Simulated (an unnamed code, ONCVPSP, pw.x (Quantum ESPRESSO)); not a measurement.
**Equation-of-state test of one ONCV potential (gold (Au))**

ONCVPSP 4.0.1.1 (patched build) input, shortened (lines: element, Z, core and valence counts, functional; n l f; lmax; l rc ep ncon nbas qcut; lloc lpopt rc5 dvloc0; l nproj debl; icmod fcfact rcfact), PBEsol, scalar-relativistic:

```
  Au 79.00   10    4  -116133      upf
    1    0    2.00
    2    0    2.00
    2    1    6.00
    3    0    2.00
    3    1    6.00
    3    2   10.00
    4    0    2.00
    4    1    6.00
    4    2   10.00
    4    3   14.00
    5    0    2.00
    5    1    6.00
    5    2   10.00
    6    0    1.00
    2
    0    1.65    0.00    4    9    5.20
    1    1.70    0.00    5   10    6.80
    2    1.85    0.00    4    8    6.80
    4    5    1.10   -1.00
    0    2    1.50
    1    2    3.00
    2    2    2.30
    0    0.00    0.00
```

Atomic tests: cutoffs needed: 19 Ha and 63 Ha (the cutoffs (Ha) at which the residual kinetic energy of the hardest occupied pseudo-wave falls to 1 and 0.1 mHa per electron); ghost test: no bound ghost flagged; GHOST(+) flagged for s at 72.5 eV; largest excitation error: -748 meV (all-electron minus pseudo) for 5s1 5p6 5d10 6s1, out of 4 test configurations.

Crystal test: fcc Au in pw.x 7.5, no spin, 14³ k-points, Fermi–Dirac smearing 0.01 Ry, cutoffs 150/600 Ry. The reference is all-electron LAPW (unnamed code) with the same functional, mesh and smearing; V0 and B0 come from Birch–Murnaghan fits to the pressures at five volumes. Errors are pseudo minus all-electron; Δ is the rms difference of the E(V) curves that follow from these fits, minima aligned, over ±6 % about the mean V0. Mesh and smearing are coarse, so the numbers serve the comparison and aren't converged zero-temperature values; the lattice is a test structure that the element need not adopt.

```csv
V (Å³/atom),P all-electron (GPa),P pseudo (GPa)
16.240,9.36,7.46
16.668,3.84,2.14
17.095,-0.81,-2.34
17.522,-4.72,-6.11
17.950,-8.01,-9.27
```

All-electron: a0 = 4.083 Å (V0 = 17.02 Å³/atom), B0 = 175.2 GPa.

Pseudopotential: mean pressure error (GPa): -1.56; a0 (Å): 4.071; a0 error (%): -0.30; B0 error (%): +1.6; Δ (meV/atom): 5.9.

Problem. At the middle volume, how do free energy and pressure move when the wave cutoff is lowered (ecutrho kept at four times it)?

Solution.

```csv
cutoff (Ry),shift of F (meV/atom),shift of P (GPa)
68,+16.0,+0.03
90,+9.6,+0.02
120,+3.8,+0.05
```

The run at the middle volume (104 k-points, 8 iterations) took about 59 s on one core of a shared host (Intel(R) Xeon(R) Gold 6455B, 64 threads, 503 GiB, load 20).
